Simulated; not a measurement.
**La on Co(0001): change of the work function**

Wanted: Δφ(θ) for La/Co(0001), starting from the fcc site.

Method: plane-wave DFT, PBE, built-in PAW.

Most raw output is cut from this account.

### Step 1. The structure

The cell holds 4 atoms: 4 Co. Its edges and angles: a = 2.510 Å, b = 2.510 Å, c = 24.107 Å, α = 90.0°, β = 90.0°, γ = 60.0°. Vacuum lies along c.

### Step 2. The clean slab

The bare slab comes first, as the zero from which every change is counted. The two lowest layers are held at bulk places and the upper ones relax. The dipole correction removes the false field that a one-sided slab makes across the periodic vacuum, so each face gets a flat vacuum level of its own.

Contents of input.yaml:

```yaml
crystal:
  lattice:
    - [2.51, 0.0, 0.0]
    - [1.255, 2.1737237635, 0.0]
    - [0.0, 0.0, 24.10683]
  atoms:
    - { symbol: Co, position: [0.6666666667, 0.6666666667, 0.3733381784], spin: 1.7 }
    - { symbol: Co, position: [0.0, 0.0, 0.4577793928], spin: 1.7 }
    - { symbol: Co, position: [0.6666666667, 0.6666666667, 0.5422206072], spin: 1.7 }
    - { symbol: Co, position: [0.0, 0.0, 0.6266618216], spin: 1.7 }
magnetization:
  spin_polarized: true
kpoints:
  mp_grid: { grid: [12, 12, 1] }
hamiltonian:
  xc: pbe
scf:
  occupations: { method: fermi_dirac, width: 0.1 }
  convergence: { dr2_threshold: 1.0e-08 }
efield:
  axis: 3
  dipole_correction: true
  ramp_position: 0.97
  ramp_width: 0.06
relax:
  f_tol: 0.02
  max_steps: 60
  constraints: [{ sites: [0, 1] }]
output:
  write_potential: true
  write_density: true
  volumetric_format: npy
```

The run is started by

```sh
$ dft run input.yaml --threads 4 --pin off --max-ram 16384MiB --backend cpu --events-out ev --progress --plain --runs-dir out
```

The job ended after 35 s (4 threads of Arm Neoverse V1, shared host; peak memory 0.54 GiB).

Relaxation path:

| step | energy less that of the first step (eV) | largest force component (eV/Å) |
| --- | --- | --- |
| 1 | 0.0000 | 0.4887 |
| 2 | -0.0156 | 0.3161 |
| 3 | -0.0236 | 0.0611 |
| 4 | -0.0238 | 0.0066 |

Forces are held to the 6 operations that the run works with; a distortion that breaks them can't arise in this run.

The atoms that moved most (Å):

| atom | dx | dy | dz | length |
| --- | --- | --- | --- | --- |
| Co4 | 0.000 | 0.000 | -0.080 | 0.080 |
| Co3 | 0.000 | 0.000 | 0.010 | 0.010 |

Final coordinates:

```cif
data_structure
_symmetry_space_group_name_H-M 'P 1'
_symmetry_Int_Tables_number 1
_cell_length_a 2.5100
_cell_length_b 2.5100
_cell_length_c 24.1068
_cell_angle_alpha 90.000
_cell_angle_beta 90.000
_cell_angle_gamma 60.000
_cell_volume 131.53
loop_
_atom_site_label
_atom_site_type_symbol
_atom_site_fract_x
_atom_site_fract_y
_atom_site_fract_z
_atom_site_occupancy
Co1 Co 0.66667 0.66667 0.37334 1
Co2 Co 0.00000 0.00000 0.45778 1
Co3 Co 0.66667 0.66667 0.54263 1
Co4 Co 0.00000 0.00000 0.62333 1
```

Numbers from this step:

```
energy at zero smearing        : -20503.1176 eV
total moment                   : 6.836 μB
site moments                   : 1.820, 1.758, 1.742, 1.793 μB
work function, upper face      : 4.925 eV
work function, lower face      : 4.989 eV
dipole along the normal        : 0.001909 e·Å
step between the vacuum levels : -0.06331 eV
```

Running mean over 2.03561 Å of the planar mean; the ramp of the sawtooth is left out. The electron's electrostatic potential energy less the Fermi level by z:

| z (Å) | electron's electrostatic potential energy less the Fermi level (eV) |
| --- | --- |
| 3 | 4.99 |
| 4 | 4.99 |
| 5 | 4.98 |
| 6 | 4.92 |
| 7 | 4.21 |
| 8 | -3.46 |
| 9 | -10.3 |
| 10 | -10.5 |
| 11 | -10.6 |
| 12 | -10.5 |
| 13 | -10.6 |
| 14 | -11.5 |
| 15 | -10.4 |
| 16 | -3.80 |
| 17 | 4.09 |
| 18 | 4.86 |
| 19 | 4.92 |
| 20 | 4.93 |
| 21 | 4.93 |

Site moment by atom:

| atom | site moment (μB) |
| --- | --- |
| Co1 | 1.82 |
| Co2 | 1.76 |
| Co3 | 1.74 |
| Co4 | 1.79 |

The relaxation took 4 steps and lowered the energy by 0.024 eV; the largest force on the free atoms ends at 0.0066 eV/Å.

The work function of the upper face is 4.93 eV.

### Step 3. The covered slab, k-mesh 4×4×1, coverage 0.111 ML

System of this step: La/Co(0001). The cell holds 37 atoms: 36 Co and 1 La. Its edges and angles: a = 7.530 Å, b = 7.530 Å, c = 27.135 Å, α = 90.0°, β = 90.0°, γ = 60.0°. Vacuum lies along c.

The clean slab as it ended is repeated in the plane and the adsorbate is set on one face; the cell's size fixes the coverage, and the k-mesh shrinks with it to keep the sampling density about even. Adsorbate and upper layers relax, since the dipole depends on the height.

Contents of input.yaml:

```yaml
crystal:
  lattice:
    - [7.53, 0.0, 0.0]
    - [3.765, 6.5211712905, 0.0]
    - [0.0, 0.0, 27.1351676223]
  atoms:
    - { symbol: Co, position: [0.2222222222, 0.2222222222, 0.3316729097], spin: 1.82 }
    - { symbol: Co, position: [0.0, 0.0, 0.4066903199], spin: 1.76 }
    - { symbol: Co, position: [0.2222222222, 0.2222222222, 0.4820687786], spin: 1.74 }
    - { symbol: Co, position: [0.0, 0.0, 0.5537626041], spin: 1.79 }
    - { symbol: Co, position: [0.2222222222, 0.5555555556, 0.3316729097], spin: 1.82 }
    - { symbol: Co, position: [0.0, 0.3333333333, 0.4066903199], spin: 1.76 }
    - { symbol: Co, position: [0.2222222222, 0.5555555556, 0.4820687786], spin: 1.74 }
    - { symbol: Co, position: [0.0, 0.3333333333, 0.5537626041], spin: 1.79 }
[... 25 atom lines left out ...]
    - { symbol: Co, position: [0.6666666667, 0.6666666667, 0.4066903199], spin: 1.76 }
    - { symbol: Co, position: [0.8888888889, 0.8888888889, 0.4820687786], spin: 1.74 }
    - { symbol: Co, position: [0.6666666667, 0.6666666667, 0.5537626041], spin: 1.79 }
    - { symbol: La, position: [0.1111111111, 0.1111111111, 0.6683270903] }
magnetization:
  spin_polarized: true
kpoints:
  mp_grid: { grid: [4, 4, 1] }
hamiltonian:
  xc: pbe
scf:
  occupations: { method: fermi_dirac, width: 0.1 }
  convergence: { dr2_threshold: 1.0e-08 }
efield:
  axis: 3
  dipole_correction: true
  ramp_position: 0.97
  ramp_width: 0.06
relax:
  f_tol: 0.02
  max_steps: 60
  constraints:
    - { sites: [0, 1, 4, 5, 8, 9, 12, 13, 16, 17, 20, 21, 24, 25, 28, 29, 32, 33] }
output:
  write_potential: true
  write_density: true
  volumetric_format: npy
```

Elapsed: 59 min, on 4 threads; peak memory 11 GiB; 3.8 h of CPU time.

Step by step:

| step | energy less that of the first step (eV) | largest force component (eV/Å) |
| --- | --- | --- |
| 1 | 0.0000 | 2.8295 |
| 2 | -0.6234 | 3.0061 |
| 3 | -1.2733 | 2.9304 |
| 4 | -1.8390 | 2.3163 |
| 5 | -2.1871 | 1.0168 |
| 6 | -2.2921 | 0.3679 |
| 7 | -2.3368 | 0.0710 |
| 8 | -2.3375 | 0.0050 |

Forces are held to the 6 operations that the run works with; a distortion that breaks them can't arise in this run.

The atoms that moved most (Å):

| atom | dx | dy | dz | length |
| --- | --- | --- | --- | --- |
| La37 | 0.000 | 0.000 | -1.012 | 1.012 |
| Co4 | -0.034 | -0.019 | -0.015 | 0.042 |
| Co16 | 0.034 | -0.019 | -0.015 | 0.042 |
| Co8 | 0.000 | 0.039 | -0.015 | 0.042 |
| Co20 | -0.002 | -0.001 | 0.027 | 0.027 |
| Co32 | 0.002 | -0.001 | 0.027 | 0.027 |
| Co24 | 0.000 | 0.003 | 0.027 | 0.027 |
| Co36 | -0.002 | -0.001 | 0.026 | 0.026 |

The relaxed structure:

```xyz
37
Lattice="7.5300 0.0000 0.0000 3.7650 6.5212 0.0000 0.0000 0.0000 27.1352" Properties=species:S:1:pos:R:3
Co    2.5100    1.4491    9.0000
Co    0.0000    0.0000   11.0356
Co    2.5147    1.4519   13.0658
Co   -0.0336   -0.0194   15.0115
Co    3.7650    3.6229    9.0000
Co    1.2550    2.1737   11.0356
Co    3.7651    3.6228   13.0907
Co    1.2550    2.2125   15.0115
Co    5.0200    5.7966    9.0000
Co    2.5100    4.3474   11.0356
Co    5.0200    5.7911   13.0658
Co    2.5123    4.3461   15.0521
Co    5.0200    1.4491    9.0000
Co    2.5100    0.0000   11.0356
Co    5.0200    1.4493   13.0907
Co    2.5436   -0.0194   15.0115
Co    6.2750    3.6229    9.0000
Co    3.7650    2.1737   11.0356
Co    6.2749    3.6228   13.0907
Co    3.7628    2.1725   15.0532
Co    7.5300    5.7966    9.0000
Co    5.0200    4.3474   11.0356
Co    7.5361    5.7931   13.0674
Co    5.0200    4.3500   15.0532
Co    7.5300    1.4491    9.0000
Co    5.0200    0.0000   11.0356
Co    7.5253    1.4519   13.0658
Co    5.0200    0.0026   15.0521
Co    8.7850    3.6229    9.0000
Co    6.2750    2.1737   11.0356
Co    8.7850    3.6299   13.0674
Co    6.2772    2.1725   15.0532
Co   10.0400    5.7966    9.0000
Co    7.5300    4.3474   11.0356
Co   10.0339    5.7931   13.0674
Co    7.5277    4.3461   15.0521
La    1.2550    0.7246   17.1234
```

Numbers from this step:

```
energy at zero smearing        : -190779.6664 eV
total moment                   : 59.57 μB
work function, upper face      : 2.474 eV
work function, lower face      : 4.970 eV
dipole along the normal        : 0.6774 e·Å
step between the vacuum levels : -2.496 eV
```

Running mean over 2.03561 Å of the planar mean; the ramp of the sawtooth is left out. Table of electron's electrostatic potential energy less the Fermi level by z:

z (Å), electron's electrostatic potential energy less the Fermi level (eV) and a bar from the least value:
```
      3.5        5.0 ##############################
      4.0        5.0 ##############################
      4.5        5.0 ##############################
      5.0        5.0 ##############################
      5.5        5.0 ##############################
      6.0        4.9 ##############################
      6.5        4.8 ##############################
      7.0        4.2 #############################
      7.5        1.9 ########################
      8.0       -3.5 ##############
      8.5       -8.6 #####
      9.0      -10.3 ##
      9.5      -10.5 ##
     10.0      -10.5 #
     10.5      -10.5 #
     11.0      -10.6 #
     11.5      -10.5 #
     12.0      -10.5 #
     12.5      -10.5 #
     13.0      -10.6 #
     13.5      -11.0 #
     14.0      -11.3 
     14.5      -11.0 #
     15.0      -10.5 ##
     15.5       -9.3 ####
     16.0       -5.5 ###########
     16.5       -1.2 ###################
     17.0        0.2 #####################
     17.5        0.4 ######################
     18.0        0.9 #######################
     18.5        1.6 ########################
     19.0        2.1 #########################
     19.5        2.3 #########################
     20.0        2.4 #########################
     20.5        2.5 #########################
     21.0        2.5 #########################
     21.5        2.5 #########################
     22.0        2.5 #########################
     22.5        2.5 #########################
     23.0        2.5 #########################
     23.5        2.5 #########################
     24.0        2.5 #########################
```

Site moment by element, in μB:

| element | atoms | mean | spread (r.m.s.) | least | largest |
| --- | --- | --- | --- | --- | --- |
| Co | 36 | 1.74 | 0.12 | 1.36 | 1.82 |
| La | 1 | -0.15 | 0.00 | -0.15 | -0.15 |

The atoms farthest from the mean of their element:

| atom | x, y, z (Å) | site moment (μB) |
| --- | --- | --- |
| Co16 | 2.54, -0.02, 15.01 | 1.36 |
| Co8 | 1.26, 2.21, 15.01 | 1.36 |
| Co4 | -0.03, -0.02, 15.01 | 1.36 |
| Co13 | 5.02, 1.45, 9.00 | 1.82 |
| Co17 | 6.28, 3.62, 9.00 | 1.82 |
| Co5 | 3.76, 3.62, 9.00 | 1.82 |
| Co1 | 2.51, 1.45, 9.00 | 1.82 |
| Co25 | 7.53, 1.45, 9.00 | 1.82 |

The relaxation took 8 steps and lowered the energy by 2.3 eV; the largest force on the free atoms ends at 0.0050 eV/Å.

The covered face has 2.47 eV, -2.45 eV against the clean one; the bare back face has moved by -0.02 eV, a measure of how thin the slab is.

(Continued in part 2 of 2.)

[Logs are printed without paths, hosts, clocks, repeated set-up lines and the standing remarks that a program may print on its own settings, such as how far it seeks lower states.]

[Hosts, paths, dates, database ids (printed as entryN), source tags and the programs' standing remarks are cut or masked in the printed files.]

[Maps of the electrostatic potential energy from the program leave out the sawtooth potential of an applied field or a dipole correction, so their vacuum need not be flat; planar profiles and work functions include it.]
